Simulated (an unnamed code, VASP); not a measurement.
# Ni: VASP beside the unnamed code

The input INCAR:

```
SYSTEM = Ni
  ALGO = Normal
  EDIFF = 1E-6
  ENCUT = 520
  GGA = RE
  ISIF = 2
  ISMEAR = 1
  LASPH = .TRUE.
  LCHARG = .FALSE.
  LREAL = .FALSE.
  LWAVE = .FALSE.
  NBANDS = 11
  NELM = 60
  PREC = Accurate
  SIGMA = 0.041
```

File KPOINTS:

```
k-points
0
G
  8 8 8
  0 0 0
```

POSCAR

```
Ni
1.0
    0.0000000000      1.7938320000      1.7938320000
    1.7938320000      0.0000000000      1.7938320000
    1.7938320000      1.7938320000      0.0000000000
Ni
1
Direct
    0.0000000000      0.0000000000      0.0000000000
```

Input for the unnamed code:

```yaml
crystal:
  lattice:
    - [0.0, 1.793832, 1.793832]
    - [1.793832, 0.0, 1.793832]
    - [1.793832, 1.793832, 0.0]
  atoms:
    - { symbol: Ni, position: [0.0, 0.0, 0.0] }
  symmetry: { tolerance: 0.0003 }
kpoints:
  mp_grid: { grid: [8, 8, 8], shift: [0, 0, 0] }
magnetization:
  spin_polarized: false
scf:
  occupations: { method: cold, width: 0.041 }
  mixing: { preconditioner: local_kerker }
hamiltonian:
  pseudopotentials: { kind: paw }
  xc: revpbe
basis:
  ecutwfc: 420
output:
  forces: true
  stress: true
  eigenvalues: true
```

The cell was built by a generator and needn't be a form met in nature.

Alike in both runs: task single point; functional revPBE; k mesh 8 × 8 × 8; no spin polarisation.

```csv
,VASP,unnamed code
version,VASP 6.6.1,unnamed code
potentials or method,"VASP PAW PBE potentials, release 64 (Ni)",PAW plane waves
plane-wave cutoff (eV),520,420
occupations,"methfessel-paxton of order 1, width 0.041 eV","cold, width 0.041 eV"
valence electrons in the cell,10,18
```

|  | VASP | unnamed code | unnamed code less VASP |
| --- | --- | --- | --- |
| gap on the k mesh at the Fermi level (eV) | none | none | - |
| pressure (GPa) | -7.1 | -7.4 | -0.34 |

A gap of «none» marks a metal or a gap that the smearing closes. The two sets of potentials don't hold the same shells in valence.

Caveats: the k mesh is coarse (spacing up to 0.38 Å⁻¹), so the values aren't converged; the PAW data sets were made with another functional, which shifts forces and pressure a little (VASP); the run has no spin polarisation. Spin polarisation is off, so any magnetic state and its effect on volume and gap are missing.

Time and hardware:

|  | VASP | unnamed code |
| --- | --- | --- |
| wall time | not given | 0.36 s |
| run on | 1 core | 1 thread |
| processor | AMD EPYC 7R13 | Intel Xeon 6975P-C (Granite Rapids) |
| launch command | `mpirun -np 1 vasp_std > vasp.out` | `dft run input.yaml --threads 1 --pin off --max-ram 2560MiB --backend cpu --events-out ev --progress --plain --runs-dir out` |

Each run was timed once on a host shared with other jobs, which can slow it. A run may also have computed things that aren't shown. The unnamed code was a development build. These times show the scale of the cost.
